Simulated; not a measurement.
Theory: DFT PBE, scalar-relativistic, plane waves, PAW. Settings: cutoff 420 eV, Γ-centred meshes spaced at most about 0.3 Å⁻¹, and about 0.25 Å⁻¹ or finer for metals (2π included), Gaussian smearing. No spin polarisation.

Temperature and zero-point effects are left out.

Two forms of LiTa₂O₃ were relaxed alike.

A.

```cif
data_structure
_symmetry_space_group_name_H-M 'P6/mmm'
_symmetry_Int_Tables_number 191
_cell_length_a 5.0646
_cell_length_b 5.0646
_cell_length_c 3.2084
_cell_angle_alpha 90.000
_cell_angle_beta 90.000
_cell_angle_gamma 120.000
_cell_volume 71.27
loop_
_atom_site_label
_atom_site_type_symbol
_atom_site_symmetry_multiplicity
_atom_site_Wyckoff_symbol
_atom_site_fract_x
_atom_site_fract_y
_atom_site_fract_z
_atom_site_occupancy
Li1 Li 1 a 0.00000 0.00000 0.00000 1
Ta1 Ta 2 c 0.33333 0.66667 0.00000 1
O1 O 3 g 0.50000 0.00000 0.50000 1
```

B.

```cif
data_structure
_symmetry_space_group_name_H-M 'P4_232'
_symmetry_Int_Tables_number 208
_cell_length_a 5.5519
_cell_length_b 5.5519
_cell_length_c 5.5519
_cell_angle_alpha 90.000
_cell_angle_beta 90.000
_cell_angle_gamma 90.000
_cell_volume 171.13
loop_
_atom_site_label
_atom_site_type_symbol
_atom_site_symmetry_multiplicity
_atom_site_Wyckoff_symbol
_atom_site_fract_x
_atom_site_fract_y
_atom_site_fract_z
_atom_site_occupancy
Li1 Li 2 a 0.00000 0.00000 0.00000 1
Ta1 Ta 4 b 0.25000 0.25000 0.25000 1
O1 O 6 f 0.75000 0.50000 0.00000 1
```

Question: Which is lower in energy, and by how much?

Answer: A is lower, by 0.39 eV/atom. A has space group P6/mmm (No. 191), 11.9 Å³/atom and no gap on its mesh; B has space group P4_232 (No. 208), 14.3 Å³/atom and no gap. Counting O atoms around Li and Ta (those within 1.25 times the shortest such distance or 1.15 times the sum of covalent radii, 1.27 where that leaves under three; the shortest distance is added where it exceeds 1.18 times the sum of covalent radii), A has Li 12 from 3.0 Å, Ta 6 and B has Li 12 from 3.1 Å, Ta 3. The denser one is the lower, and pressure would at first widen the difference. Both come from invented guesses.

These runs have no spin–orbit coupling, which can matter for Ta. In P6/mmm an odd number of electrons in the primitive cell allows no gap without spin; a larger cell or a magnetic state could open one. A magnetic state wasn't ruled out in cells without spin, among them P6/mmm. Cells relaxed within their symmetry can be saddle points.
